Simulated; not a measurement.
All numbers below come from DFT PBE, scalar-relativistic, plane waves, PAW. All cells share a 420 eV cutoff and Γ-centred k meshes spaced at most about 0.3 Å⁻¹ (about 0.25 or finer for metals, 2π included). No spin polarisation.

Temperature and zero-point effects are left out.

Question: Which of these relaxed structures of NaCuH₃ is the lowest in energy?
1.

```
Na Cu H
1.0
     2.87590    0.00000    0.00000
     0.00000    2.87590    0.00000
     0.00000    0.00000    5.31425
Na Cu H
1 1 3
Direct
  0.50000 0.50000 0.00000
  0.00000 0.00000 0.50000
  0.00000 0.00000 0.20396
  0.00000 0.00000 0.79604
  0.50000 0.50000 0.50000
```

2.

```
Na Cu H
1.0
     5.07505    0.00000    0.00000
    -2.53752    4.39512    0.00000
     0.00000    0.00000    4.64339
Na Cu H
2 2 6
Cartesian
  0.0000 2.9301 3.4825
  2.5375 1.4650 1.1608
  0.0000 0.0000 0.0000
  0.0000 0.0000 2.3217
  2.5375 3.0923 3.4825
  1.1283 0.6514 3.4825
  3.9468 0.6514 3.4825
  0.0000 1.3028 1.1608
  1.4093 3.7437 1.1608
  -1.4093 3.7437 1.1608
```

Answer: 2. The other, cell 1, lies 96 meV/atom higher. Forms: cell 2 hexagonal perovskite (2H) type, P6_3/mmc; cell 1 P4/mmm. Counting H atoms around Cu and Na (those within 1.25 times the shortest such distance or 1.15 times the sum of covalent radii; a plus sign parts nearer from farther groups): cell 2 has Na 6+6, Cu 6; cell 1 has Na 8+2, Cu 2. Both come from invented guesses. The lowest form computed isn't among them: it has the cubic perovskite type, space group Pm-3m (No. 221), 8.6 Å³/atom and lies 66 meV/atom below the best shown. Even the lowest of the cells shown lies +0.04 eV/atom against the elements.

With hydrogen, zero-point motion can shift such differences by 10 meV/atom or more. Cells relaxed within their symmetry can be saddle points. Some structure types and database cells were kept out of the candidates from the start, so a known form may be missing.
